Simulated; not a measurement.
Level of theory: DFT PBE, scalar-relativistic, plane waves, PAW. Settings: cutoff 420 eV, Γ-centred meshes spaced at most about 0.3 Å⁻¹, and about 0.25 Å⁻¹ or finer for metals (2π included), Gaussian smearing. No spin polarisation.

Each guess is relaxed in cell and atoms at zero pressure, on a coarse mesh first where it starts far from rest and then on a converged one. The steps can't lower the symmetry of the start, but it can rise. Energies are static (0 K, no zero-point motion).

Two unrelaxed guesses for MgCd3O:

A.

```
CELL_PARAMETERS angstrom
4.71371 0.00000 0.00000
0.00000 4.71371 0.00000
0.00000 0.00000 4.71371
ATOMIC_POSITIONS crystal
Mg 0.00000 0.00000 0.00000
Cd 0.00000 0.50000 0.50000
Cd 0.50000 0.00000 0.50000
Cd 0.50000 0.50000 0.00000
O 0.50000 0.50000 0.50000
```

B.

```
CELL_PARAMETERS angstrom
4.19250 0.00000 0.00000
0.00000 4.19250 0.00000
0.00000 0.00000 5.30500
ATOMIC_POSITIONS crystal
Mg 0.00000 0.00000 0.00000
Cd 0.50000 0.50000 0.10590
Cd 0.00000 0.50000 0.50000
Cd 0.50000 0.00000 0.50000
O 0.50000 0.50000 0.66200
```

Question: Do they relax into the same structure? If not, which is lower?

Answer: No. B ends lower, by 83 meV/atom. A: Pm-3m at 20.9 Å³/atom → Pm-3m (antiperovskite type) at 20.8 Å³/atom; B: P4mm at 18.6 Å³/atom → P4mm at 20.5 Å³/atom. Counting Cd or Mg atoms around O (for each partner element, those within 1.25 times its shortest distance or 1.15 times the sum of covalent radii, where it is the nearest in units of that sum or under 1.3), the end of A has O 6 and the end of B has O 5. End of A. Conventional cell: a = 4.701 Å. Mg is surrounded by 12 Cd at 3.32 Å; Cd has 2 O at 2.35 Å, 4 Mg at 3.32 Å and 8 Cd at 3.32 Å; O is surrounded by 6 Cd at 2.35 Å. End of B. Conventional cell: a = 4.343 Å, c = 5.426 Å. Mg has 8 Cd at 3.08–3.25 Å, 4 O at 3.67 Å and 4 Cd at 3.71 Å; around Cd on a site of symmetry 4mm lie 1 O at 2.21 Å, 4 Mg at 3.08 Å and 4 Cd at 3.11 Å; O has 1 Cd at 2.21 Å, 4 Cd at 2.39 Å, 1 Cd at 3.21 Å and 4 Mg at 3.67 Å; 1 more site not described.

Ends held by symmetry can be saddle points.
